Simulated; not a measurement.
# B on Cu(110): change of the work function

How does B on the hollow site change the work function of Cu(110) as the layer fills?

Calculated with an electronic-structure code; plane-wave DFT, PBE, built-in PAW.

### Step 1. The starting structure

The cell holds 5 atoms: 5 Cu. Cell: a = 3.610 Å, b = 2.553 Å, c = 23.105 Å, α = 90.0°, β = 90.0°, γ = 90.0°. Vacuum lies along c.

### Step 2. The clean slab

The bare slab comes first, as the zero from which every change is counted. The two lowest layers are held at bulk places and the upper ones relax. The dipole correction removes the false field that a one-sided slab makes across the periodic vacuum, so each face gets a flat vacuum level of its own.

Input file input.yaml:

```yaml
crystal:
  lattice:
    - [3.61, 0.0, 0.0]
    - [0.0, 2.5526554801, 0.0]
    - [0.0, 0.0, 23.1053109602]
  atoms:
    - { symbol: Cu, position: [0.0, 0.0, 0.3895208342] }
    - { symbol: Cu, position: [0.5, 0.5, 0.4447604171] }
    - { symbol: Cu, position: [0.0, 0.0, 0.5] }
    - { symbol: Cu, position: [0.5, 0.5, 0.5552395829] }
    - { symbol: Cu, position: [0.0, 0.0, 0.6104791658] }
kpoints:
  mp_grid: { grid: [8, 12, 1] }
hamiltonian:
  xc: pbe
scf:
  occupations: { method: fermi_dirac, width: 0.1 }
  convergence: { dr2_threshold: 1.0e-08 }
efield:
  axis: 3
  dipole_correction: true
  ramp_position: 0.97
  ramp_width: 0.06
relax:
  f_tol: 0.02
  max_steps: 60
  constraints: [{ sites: [0, 1] }]
output:
  write_potential: true
  write_density: true
  volumetric_format: npy
```

The run is started by

```console
dft run input.yaml --threads 4 --pin off --max-ram 12288MiB --backend cpu --events-out ev --progress --plain --runs-dir out
```

Numbers of over 12 decimals in the logs are rounded to 6 here.

The log of the run:

```text
Engine: dft, aarch64-unknown-linux-gnu
Pseudopotentials: kind: paw
Pseudopotential: Cu, paw, valence charge 19, recommended cutoff 420 eV (normal), Cu.paw
Functional definition: PBE
  parameter kappa = 0.804
  parameter beta = 0.066725
  exchange = pbe_x(kappa = kappa, mu = beta*pi^2/3)
  correlation = pbe_c(beta = beta)
Crystal: 5 atoms, lattice volume = 212.917 Å³
Basis set: ecut = 420 eV, 4169 PW (Γ), exchange–correlation on 50×36×320 points (8 copies of the dense FFT grid, shifted against one another)
Bands: 57, of which v1, the nominal top of the filled ones, is band 48 counted from 1 (47 counted from 0)
Symmetry: 4 space group operations
k-points: 35 of 96
Non-local potential: Cu, projectors of the file, l = 0: 3, l = 1: 2, l = 2: 3, l = 3: 1
PAW form: soft (Blöchl's): semilocal exchange-correlation on the pseudo side does not see the compensation charge
PAW one-centre angular grid: Cu, 590 points (default); XC on 64 Gauss nodes
Initial density: superposition of atomic densities (neutral atoms: chi_scale 0, normalization atom), corrected by the library's trained network
Initial wavefunctions: pseudopotential atomic-orbital guess
Functional: x = pbe(κ = 0.804, μ = 0.219515), c = pbe(β = 0.066725)
SCF iter   1: F=—  HF=-33124.037434 eV  |F-HF|=—  |Δ(HF+E_count)|=         —  Δρ=1.82e-3  dr2=2.63e-2  ethr=1.77e-3  p=0.000 e·Å  D=5.34e-14 V/Å  ΔV_dip=-0.00 eV  dr2_dipole=5.91e-9  V_vac-E_F(+/−)=4.25/4.25 eV  ⟨swp⟩=8.6  Hψ=8681  notcnv=0  defer=23
efield: sawtooth ramp at fractional position 0.9700 (set: `efield.ramp_position`, or a place that a band, a saddle search or an elastic batch's reference lends), width 0.0600; the density the first Hamiltonian is built on has a dipole p = 0.000 e·Å; the dipole correction subtracts the counter field D = 5.34e-14 V/Å, which shifts the + side's vacuum level by -0.00 eV against the − side's; the planar-averaged density in the ramp window peaks in size at 5.8e-6 e/Å³
preconditioner: auto → LDOS  [metal: Δε(μ)=0.017 eV  Ē_g=7.516 eV  σ=0.100 eV  W_gap=0.04  n_scr=38 (ndim 8)  ℏωp=18.9 eV  f_vac=0.661  D(μ)=2.06/eV (n_scr^D=8)  β→1.0]
SCF iter   2: F=—  HF=-33124.049891 eV  |F-HF|=—  |Δ(HF+E_count)|=   1.25e-2  Δρ=4.44e-3  dr2=2.76e-2  ethr=2.77e-5  p=0.000 e·Å  D=2.59e-5 V/Å  ΔV_dip=-0.00 eV  dr2_dipole=2.93e-8  V_vac-E_F(+/−)=4.33/4.34 eV  ⟨swp⟩=2.6  Hψ=4282  notcnv=0  defer=66
SCF iter   3: F=—  HF=-33124.047902 eV  |F-HF|=—  |Δ(HF+E_count)|=   1.99e-3  Δρ=3.60e-3  dr2=1.50e-2  ethr=2.77e-5  p=-0.000 e·Å  D=-9.72e-6 V/Å  ΔV_dip=0.00 eV  dr2_dipole=2.58e-9  V_vac-E_F(+/−)=4.33/4.33 eV  ⟨swp⟩=2.0  Hψ=3841  notcnv=0  defer=66
SCF iter   4: F=—  HF=-33124.044301 eV  |F-HF|=—  |Δ(HF+E_count)|=   3.60e-3  Δρ=4.61e-4  dr2=2.81e-4  ethr=1.58e-5  p=-0.000 e·Å  D=-3.52e-6 V/Å  ΔV_dip=0.00 eV  dr2_dipole=5.91e-10  V_vac-E_F(+/−)=4.30/4.30 eV  ⟨swp⟩=2.0  Hψ=2892  notcnv=0  defer=66
SCF iter   5: F=—  HF=-33124.044289 eV  |F-HF|=—  |Δ(HF+E_count)|=   1.29e-5  Δρ=3.59e-4  dr2=1.81e-4  ethr=2.96e-7  p=-0.000 e·Å  D=-1.40e-7 V/Å  ΔV_dip=0.00 eV  dr2_dipole=5.71e-10  V_vac-E_F(+/−)=4.30/4.30 eV  ⟨swp⟩=2.9  Hψ=4118  notcnv=0  defer=62
SCF iter   6: F=—  HF=-33124.044269 eV  |F-HF|=—  |Δ(HF+E_count)|=   1.97e-5  Δρ=1.08e-4  dr2=1.67e-5  ethr=1.91e-7  p=0.000 e·Å  D=2.63e-8 V/Å  ΔV_dip=-0.00 eV  dr2_dipole=1.92e-10  V_vac-E_F(+/−)=4.30/4.30 eV  ⟨swp⟩=2.0  Hψ=2619  notcnv=0  defer=62
SCF iter   7: F=—  HF=-33124.044270 eV  |F-HF|=—  |Δ(HF+E_count)|=   9.84e-7  Δρ=6.33e-5  dr2=5.88e-6  ethr=1.76e-8  p=0.000 e·Å  D=2.54e-7 V/Å  ΔV_dip=-0.00 eV  dr2_dipole=8.34e-11  V_vac-E_F(+/−)=4.30/4.30 eV  ⟨swp⟩=2.0  Hψ=2852  notcnv=0  defer=62
SCF iter   8: F=—  HF=-33124.044208 eV  |F-HF|=—  |Δ(HF+E_count)|=   6.13e-5  Δρ=2.08e-5  dr2=6.14e-7  ethr=6.19e-9  p=-0.000 e·Å  D=-7.44e-8 V/Å  ΔV_dip=0.00 eV  dr2_dipole=4.70e-11  V_vac-E_F(+/−)=4.30/4.30 eV  ⟨swp⟩=2.0  Hψ=2698  notcnv=0  defer=61
SCF iter   9: F=—  HF=-33124.044209 eV  |F-HF|=—  |Δ(HF+E_count)|=   8.03e-7  Δρ=6.78e-6  dr2=6.55e-8  ethr=6.47e-10  p=0.000 e·Å  D=2.56e-7 V/Å  ΔV_dip=-0.00 eV  dr2_dipole=3.86e-13  V_vac-E_F(+/−)=4.30/4.30 eV  ⟨swp⟩=2.0  Hψ=2905  notcnv=0  defer=60
SCF iter  10: F=-33124.044209 eV  HF=-33124.044209 eV  |F-HF|=2.41e-8  |Δ(HF+E_count)|=   2.21e-7  Δρ=1.92e-6  dr2=5.90e-9  ethr=1.05e-11  p=-0.000 e·Å  D=-2.01e-7 V/Å  ΔV_dip=0.00 eV  dr2_dipole=4.73e-14  V_vac-E_F(+/−)=4.30/4.30 eV  ⟨swp⟩=7.6  Hψ=13797  notcnv=0
SCF 1 converged in 10 iterations: F = -33124.044209 eV  dr2 = 5.90e-9
  greatest PAW one-centre occupation: 1.000 electrons in one spin orbital (limit 2), on the Cu atom at site 0 (counted from 0), in its partial waves of l = 0
relax step   1: F+E_penalty+E_count = -33124.04420945 eV  Δ(F+E_penalty+E_count) = +0.000e0 eV  max|allowed force component| = 4.112e-1 eV/Å  Δτ_max = 0.0000 Å  (10 SCF iters, accepted)
Initial density: handed on by an earlier stage of this run
Initial wavefunctions: those handed on with the density
iter 1 solved again at ethr=2.52e-6 eV; its pass at ethr=3.10e-3 eV (dr2=2.39e-3 eV) is discarded
SCF iter   1: F=—  HF=-33124.056752 eV  |F-HF|=—  |Δ(HF+E_count)|=         —  Δρ=1.52e-3  dr2=2.38e-3  ethr=2.52e-6  p=-0.000 e·Å  D=-7.08e-7 V/Å  ΔV_dip=0.00 eV  dr2_dipole=1.28e-5  V_vac-E_F(+/−)=4.30/4.30 eV  ⟨swp⟩=2.6  Hψ=6273  notcnv=0  defer=68
efield: sawtooth ramp at fractional position 0.9700 (set: `efield.ramp_position`, or a place that a band, a saddle search or an elastic batch's reference lends), width 0.0600; the density the first Hamiltonian is built on has a dipole p = -0.000 e·Å; the dipole correction subtracts the counter field D = -7.08e-7 V/Å, which shifts the + side's vacuum level by +0.00 eV against the − side's; the planar-averaged density in the ramp window peaks in size at 8.1e-6 e/Å³
preconditioner: auto → LDOS  [metal: Δε(μ)=0.044 eV  Ē_g=7.594 eV  σ=0.100 eV  W_gap=0.11  n_scr=38 (ndim 8)  ℏωp=18.9 eV  f_vac=0.661  D(μ)=2.01/eV (n_scr^D=8)  β→1.0]
SCF iter   2: F=—  HF=-33124.057103 eV  |F-HF|=—  |Δ(HF+E_count)|=   3.51e-4  Δρ=2.07e-3  dr2=5.53e-3  ethr=2.50e-6  p=-0.003 e·Å  D=-2.37e-3 V/Å  ΔV_dip=0.05 eV  dr2_dipole=7.98e-5  V_vac-E_F(+/−)=4.35/4.30 eV  ⟨swp⟩=2.1  Hψ=3639  notcnv=0  defer=68  recentre
SCF iter   3: F=—  HF=-33124.056214 eV  |F-HF|=—  |Δ(HF+E_count)|=   8.89e-4  Δρ=1.02e-3  dr2=1.26e-3  ethr=2.50e-6  p=-0.000 e·Å  D=-2.14e-4 V/Å  ΔV_dip=0.00 eV  dr2_dipole=1.25e-6  V_vac-E_F(+/−)=4.30/4.30 eV  ⟨swp⟩=2.0  Hψ=3609  notcnv=0  defer=68
[...]
SCF iter   9: F=—  HF=-33124.055881 eV  |F-HF|=—  |Δ(HF+E_count)|=   4.83e-8  Δρ=3.06e-6  dr2=2.20e-8  ethr=8.12e-11  p=-0.001 e·Å  D=-5.33e-4 V/Å  ΔV_dip=0.01 eV  dr2_dipole=2.36e-9  V_vac-E_F(+/−)=4.31/4.30 eV  ⟨swp⟩=2.0  Hψ=2867  notcnv=0  defer=68
SCF iter  10: F=-33124.055881 eV  HF=-33124.055881 eV  |F-HF|=5.48e-9  |Δ(HF+E_count)|=   2.07e-9  Δρ=1.29e-6  dr2=5.27e-9  ethr=1.05e-11  p=-0.001 e·Å  D=-5.33e-4 V/Å  ΔV_dip=0.01 eV  dr2_dipole=9.30e-10  V_vac-E_F(+/−)=4.31/4.30 eV  ⟨swp⟩=8.7  Hψ=12278  notcnv=0
SCF 2 converged in 10 iterations: F = -33124.055881 eV  dr2 = 5.27e-9
relax step   2: F+E_penalty+E_count = -33124.05588087 eV  Δ(F+E_penalty+E_count) = -1.167e-2 eV  max|allowed force component| = 2.805e-1 eV/Å  Δτ_max = 0.0209 Å  (10 SCF iters, accepted)
SCF iter   1: F=—  HF=-33124.068633 eV  |F-HF|=—  |Δ(HF+E_count)|=         —  Δρ=2.95e-3  dr2=8.60e-3  ethr=9.41e-5  p=-0.001 e·Å  D=-5.33e-4 V/Å  ΔV_dip=0.01 eV  dr2_dipole=4.11e-5  V_vac-E_F(+/−)=4.31/4.30 eV  ⟨swp⟩=4.8  Hψ=4732  notcnv=0  defer=67
efield: sawtooth ramp at fractional position 0.9700 (set: `efield.ramp_position`, or a place that a band, a saddle search or an elastic batch's reference lends), width 0.0600; the density the first Hamiltonian is built on has a dipole p = -0.001 e·Å; the dipole correction subtracts the counter field D = -5.33e-4 V/Å, which shifts the + side's vacuum level by +0.01 eV against the − side's; the planar-averaged density in the ramp window peaks in size at 8.9e-6 e/Å³
preconditioner: auto → LDOS  [metal: Δε(μ)=0.051 eV  Ē_g=7.608 eV  σ=0.100 eV  W_gap=0.13  n_scr=38 (ndim 8)  ℏωp=18.9 eV  f_vac=0.663  D(μ)=1.97/eV (n_scr^D=8)  β→1.0]
SCF iter   2: F=—  HF=-33124.069013 eV  |F-HF|=—  |Δ(HF+E_count)|=   3.80e-4  Δρ=3.65e-3  dr2=1.76e-2  ethr=9.05e-6  p=-0.006 e·Å  D=-5.35e-3 V/Å  ΔV_dip=0.12 eV  dr2_dipole=1.39e-4  V_vac-E_F(+/−)=4.42/4.30 eV  ⟨swp⟩=2.4  Hψ=4218  notcnv=0  defer=69
SCF iter   3: F=—  HF=-33124.067462 eV  |F-HF|=—  |Δ(HF+E_count)|=   1.55e-3  Δρ=2.87e-3  dr2=1.03e-2  ethr=9.05e-6  p=-0.001 e·Å  D=-7.34e-4 V/Å  ΔV_dip=0.02 eV  dr2_dipole=4.26e-6  V_vac-E_F(+/−)=4.32/4.30 eV  ⟨swp⟩=2.2  Hψ=3708  notcnv=0  defer=69
SCF iter   4: F=—  HF=-33124.065518 eV  |F-HF|=—  |Δ(HF+E_count)|=   1.94e-3  Δρ=9.84e-4  dr2=1.27e-3  ethr=9.05e-6  p=-0.001 e·Å  D=-9.99e-4 V/Å  ΔV_dip=0.02 eV  dr2_dipole=1.43e-5  V_vac-E_F(+/−)=4.32/4.30 eV  ⟨swp⟩=2.0  Hψ=2678  notcnv=0  defer=69
SCF iter   5: F=—  HF=-33124.065252 eV  |F-HF|=—  |Δ(HF+E_count)|=   2.66e-4  Δρ=3.00e-4  dr2=1.10e-4  ethr=1.34e-6  p=-0.002 e·Å  D=-1.72e-3 V/Å  ΔV_dip=0.04 eV  dr2_dipole=1.33e-6  V_vac-E_F(+/−)=4.34/4.30 eV  ⟨swp⟩=2.0  Hψ=2828  notcnv=0  defer=69
SCF iter   6: F=—  HF=-33124.065235 eV  |F-HF|=—  |Δ(HF+E_count)|=   1.67e-5  Δρ=2.84e-5  dr2=2.45e-6  ethr=1.16e-7  p=-0.002 e·Å  D=-1.91e-3 V/Å  ΔV_dip=0.04 eV  dr2_dipole=5.27e-7  V_vac-E_F(+/−)=4.34/4.30 eV  ⟨swp⟩=2.0  Hψ=3116  notcnv=0  defer=69
SCF iter   7: F=—  HF=-33124.065176 eV  |F-HF|=—  |Δ(HF+E_count)|=   5.93e-5  Δρ=4.93e-5  dr2=4.13e-6  ethr=2.58e-9  p=-0.002 e·Å  D=-1.96e-3 V/Å  ΔV_dip=0.05 eV  dr2_dipole=3.05e-7  V_vac-E_F(+/−)=4.35/4.30 eV  ⟨swp⟩=3.1  Hψ=4057  notcnv=0  defer=68
SCF iter   8: F=—  HF=-33124.065176 eV  |F-HF|=—  |Δ(HF+E_count)|=   6.90e-8  Δρ=2.53e-5  dr2=1.28e-6  ethr=2.58e-9  p=-0.002 e·Å  D=-1.97e-3 V/Å  ΔV_dip=0.05 eV  dr2_dipole=1.10e-7  V_vac-E_F(+/−)=4.35/4.30 eV  ⟨swp⟩=2.0  Hψ=2816  notcnv=0  defer=68
SCF iter   9: F=—  HF=-33124.065176 eV  |F-HF|=—  |Δ(HF+E_count)|=   9.01e-8  Δρ=9.27e-6  dr2=2.02e-7  ethr=1.35e-9  p=-0.002 e·Å  D=-1.98e-3 V/Å  ΔV_dip=0.05 eV  dr2_dipole=1.57e-8  V_vac-E_F(+/−)=4.35/4.30 eV  ⟨swp⟩=2.1  Hψ=2466  notcnv=0  defer=68
SCF iter  10: F=—  HF=-33124.065176 eV  |F-HF|=—  |Δ(HF+E_count)|=   2.73e-8  Δρ=3.05e-6  dr2=2.70e-8  ethr=2.12e-10  p=-0.002 e·Å  D=-1.97e-3 V/Å  ΔV_dip=0.05 eV  dr2_dipole=3.25e-9  V_vac-E_F(+/−)=4.35/4.30 eV  ⟨swp⟩=2.0  Hψ=2753  notcnv=0  defer=68
SCF iter  11: F=-33124.065176 eV  HF=-33124.065176 eV  |F-HF|=4.52e-8  |Δ(HF+E_count)|=   9.03e-8  Δρ=1.20e-6  dr2=3.78e-9  ethr=1.05e-11  p=-0.002 e·Å  D=-1.97e-3 V/Å  ΔV_dip=0.05 eV  dr2_dipole=2.91e-10  V_vac-E_F(+/−)=4.35/4.30 eV  ⟨swp⟩=9.0  Hψ=13186  notcnv=0
SCF 3 converged in 11 iterations: F = -33124.065176 eV  dr2 = 3.78e-9
relax step   3: F+E_penalty+E_count = -33124.06517577 eV  Δ(F+E_penalty+E_count) = -9.295e-3 eV  max|allowed force component| = 5.219e-3 eV/Å  Δτ_max = 0.0400 Å  (11 SCF iters, accepted)
NSCF: frozen V_eff on 35 k-points
the search or the solves at the SCF's close seem to have found levels that the self-consistency loop had missed (the run counts 3). By its estimate they hold under 1e-12 electrons; where the run keeps them, the occupations were computed again with them
WARN: The output density's exchange-correlation potential varies sharply where the density is thin. Do not read a vacuum level from v_tot or v_xc, or from such a field of the output density. On a cell that repeats whose density bears no net charge and no dipole along the vacuum's axis use v_es (v_loc + v_h of the components); under efield.dipole_correction with no amplitude use v_es + v_field, which holds any externa [...]
SCF converged after 11 iterations
Free energy (F): -33124.065176 eV
Harris-Foulkes:  -33124.065176 eV  (|F-HF|=4.52e-8)
Internal energy: -33124.002237 eV  (E = F + TS)
E sigma→0 (E₀):  -33124.033706 eV
Entropy (-TS):   -0.062939 eV (-12.588 meV/atom)
Fermi energy:    1.564038 eV
Dipole field:    D = -0.001993 V/Å  (p = -0.002346 e·Å, saw-weighted, corrected)
Work function:   Φ+ = 4.3459 eV   Φ− = 4.2998 eV
Levels:          The Fermi level and band energies are counted from a zero that moves with the ramp; work functions are not
--- Per-component energies (eV) ---
  E_band       = -3219.265394
  E_kinetic    = 1497.694829
  E_local      = -201451.182222  (includes V_loc(G=0)·N_el)
  E_nonlocal   = 1959.851697
  E_hartree    = 98811.997756
  E_xc         = -443.263429
  E_vxc        = -571.589956  (∫ρ·V_xc dr)
  E_paw        = -8324.516314  (= ΣΔE_a)
  E_vpaw       = -2278.033758  (= ΣTr[D̂ρ^β])
  E_aug_tail   = 0.001382  (compensation charges beyond the density's cutoff)
  E_efield     = 0.000002  (sawtooth field / dipole correction)
  E_vefield    = -0.000040  (∫n·V_field dr)
  E_ewald      = 74825.414063
  E_smearing   = -0.062939  (= −TS)
  E_closure    = 0.000000  (closes the sum)
  Σ components = -33124.065176   (vs F -33124.065176, Δ=0.00e0)
--- Forces (eV/Å), atoms counted from 1 ---
  atom   1  Cu     0.00000000     0.00000000     0.33797123
  atom   2  Cu     0.00000000     0.00000000    -0.34048931
  atom   3  Cu     0.00000000     0.00000000    -0.00521914
  atom   4  Cu     0.00000000     0.00000000     0.00317911
  atom   5  Cu     0.00000000     0.00000000     0.00457216
  max |Σ_I F_I| component: 1.40e-5 eV/Å
--- Band table (eV; the first three rows and the last of 35) ---
  k-point 0: bands = [... 44 lower, 0.0178, 0.0972, 0.1930, 0.3336, 2.0637, 4.2560, 4.5680, 5.7951, ... 5 higher]
  k-point 1: bands = [... 44 lower, -0.0133, 0.0869, 0.1463, 0.4130, 2.2303, 4.5856, 4.7283, 5.9535, ... 5 higher]
  k-point 2: bands = [... 44 lower, -0.0566, -0.0196, 0.1762, 0.6274, 2.7033, 5.1940, 5.4589, 6.4246, ... 5 higher]
  k-point 34: bands = [... 44 lower, 0.2328, 1.7728, 1.9942, 4.1660, 4.6101, 5.5823, 5.7070, 6.3197, ... 5 higher]
--- Relaxed structure (3 steps of the walk, 3 accepted, 0 SCFs on fresh bases) ---
  F+E_penalty+E_count = -33124.06517577 eV   max|allowed force component| = 5.219e-3 eV/Å
  atoms:
    - { symbol: Cu, position: [0.0, 0.0, 0.3895208342] }
    - { symbol: Cu, position: [0.5, 0.5, 0.4447604171] }
    - { symbol: Cu, position: [0.0, 0.0, 0.499852] }
    - { symbol: Cu, position: [0.5, 0.5, 0.557720] }
    - { symbol: Cu, position: [0.0, 0.0, 0.608096] }
```

Run time: 28 s. Hardware: 4 threads of Arm Neoverse V2, shared host; peak memory 0.7 GiB.

Relaxation path:

| step | energy less that of the first step (eV) | largest force component (eV/Å) |
| --- | --- | --- |
| 1 | 0.0000 | 0.4112 |
| 2 | -0.0117 | 0.2805 |
| 3 | -0.0210 | 0.0052 |

Forces are held to the 4 operations that the run works with; a distortion that breaks them can't arise in this run.

The atoms that moved most (Å):

| atom | dx | dy | dz | length |
| --- | --- | --- | --- | --- |
| Cu4 | 0.000 | 0.000 | 0.057 | 0.057 |
| Cu5 | 0.000 | 0.000 | -0.055 | 0.055 |

Final coordinates:

```cif
data_structure
_symmetry_space_group_name_H-M 'P 1'
_symmetry_Int_Tables_number 1
_cell_length_a 3.6100
_cell_length_b 2.5527
_cell_length_c 23.1053
_cell_angle_alpha 90.000
_cell_angle_beta 90.000
_cell_angle_gamma 90.000
_cell_volume 212.92
loop_
_atom_site_label
_atom_site_type_symbol
_atom_site_fract_x
_atom_site_fract_y
_atom_site_fract_z
_atom_site_occupancy
Cu1 Cu 0.00000 0.00000 0.38952 1
Cu2 Cu 0.50000 0.50000 0.44476 1
Cu3 Cu 0.00000 0.00000 0.49985 1
Cu4 Cu 0.50000 0.50000 0.55772 1
Cu5 Cu 0.00000 0.00000 0.60810 1
```

Numbers from this step:

* energy at zero smearing: -33124.0337 eV
* work function, upper face: 4.346 eV
* work function, lower face: 4.300 eV
* dipole along the normal: -0.002346 e·Å
* step between the vacuum levels: 0.04607 eV

Running mean over 1.276 Å of the planar mean; the ramp of the sawtooth is left out. Table of electron's electrostatic potential energy less the Fermi level by z:

z (Å), electron's electrostatic potential energy less the Fermi level (eV) and a bar from the least value:
```
      3.5       4.30 ##############################
      4.0       4.30 ##############################
      4.5       4.30 ##############################
      5.0       4.30 ##############################
      5.5       4.29 ##############################
      6.0       4.28 ##############################
      6.5       4.23 ##############################
      7.0       4.06 #############################
      7.5       3.46 ############################
      8.0       0.90 #######################
      8.5      -3.86 ############
      9.0      -7.51 #####
      9.5      -8.51 ##
     10.0      -8.72 ##
     10.5      -8.84 ##
     11.0      -8.87 ##
     11.5      -8.69 ##
     12.0      -8.33 ###
     12.5      -8.45 ###
     13.0      -9.33 #
     13.5      -9.64 
     14.0      -8.38 ###
     14.5      -4.43 ###########
     15.0       0.51 ######################
     15.5       3.37 ############################
     16.0       4.08 #############################
     16.5       4.27 ##############################
     17.0       4.32 ##############################
     17.5       4.34 ##############################
     18.0       4.34 ##############################
     18.5       4.35 ##############################
     19.0       4.35 ##############################
     19.5       4.35 ##############################
     20.0       4.35 ##############################
```

The relaxation took 3 steps and lowered the energy by 0.021 eV; the largest force on the free atoms ends at 0.0052 eV/Å.

The work function of the upper face is 4.35 eV.

(Continued in part 2 of 5.)

[Logs are printed without paths, hosts, clocks, repeated set-up lines and the standing remarks that a program may print on its own settings, such as how far it seeks lower states.]

[Hosts, paths, dates, database ids (printed as entryN), source tags and the programs' standing remarks are cut or masked in the printed files.]

[Maps of the electrostatic potential energy from the program leave out the sawtooth potential of an applied field or a dipole correction, so their vacuum need not be flat; planar profiles and work functions include it.]
